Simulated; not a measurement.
**FeS across functionals**

```
Fe S
1.0
     0.00000    2.47179    2.47179
     2.47179    0.00000    2.47179
     2.47179    2.47179    0.00000
Fe S
1 1
Direct
  0.00000 0.00000 0.00000
  0.25000 0.25000 0.25000
```

Atom numbers follow the list: Fe1, S2.

The cell was built from the zincblende type and relaxed in the same program, and has space group F-43m; it needn't be a known or the stable phase.

The magnetic state is the one reached from the start moments; no search over orders was made, so it needn't be the ground state.

One fixed cell is solved with several functionals by LAPW (all electrons), scalar-relativistically. A positive pressure means that the functional wants a larger cell.

Where a moment collapses, the differences mix the magnetic state with the setting.

The runs use a Γ-centred 14×14×14 k mesh, Fermi–Dirac smearing of 0.08 eV, basis error target 1 meV/atom, spin-polarised from start moments Fe1 3 μB.

| setting | P (GPa) | spin moment on Fe1 (μB) | lowest spin-up level at Γ above −25 eV, from the valence-band top or, without a gap, the Fermi level (eV) |
| --- | --- | --- | --- |
| PBE | 0.07 | ? | -15.44 |
| LDA (moment collapsed) | ? | 0.00 | -15.32 |
| PBEsol (moment collapsed) | -6.39 | 0.09 | -15.40 |
| r²SCAN | 2.68 | 1.09 | -16.10 |

**Question.** What belongs in the row "PBE", column "spin moment on Fe1 (μB)"?

**Answer.** 0.39.

**Question.** Give the missing entry: row "LDA (moment collapsed)", column "P (GPa)".

**Answer.** -10.25.

Time and hardware: 4 timed runs behind this (inputs of 2 atoms) needed 97 s to 3.9 min of wall time each, on one thread of Intel Xeon Platinum 8259CL (Skylake/Cascade Lake) or Intel Xeon Platinum 8488C (Sapphire Rapids). Launch command: `dft run input.yaml --threads 1 --pin off --max-ram 3072MiB --backend cpu --events-out ev --progress --plain --runs-dir out`. The hosts were shared with other jobs. The program was a development build.
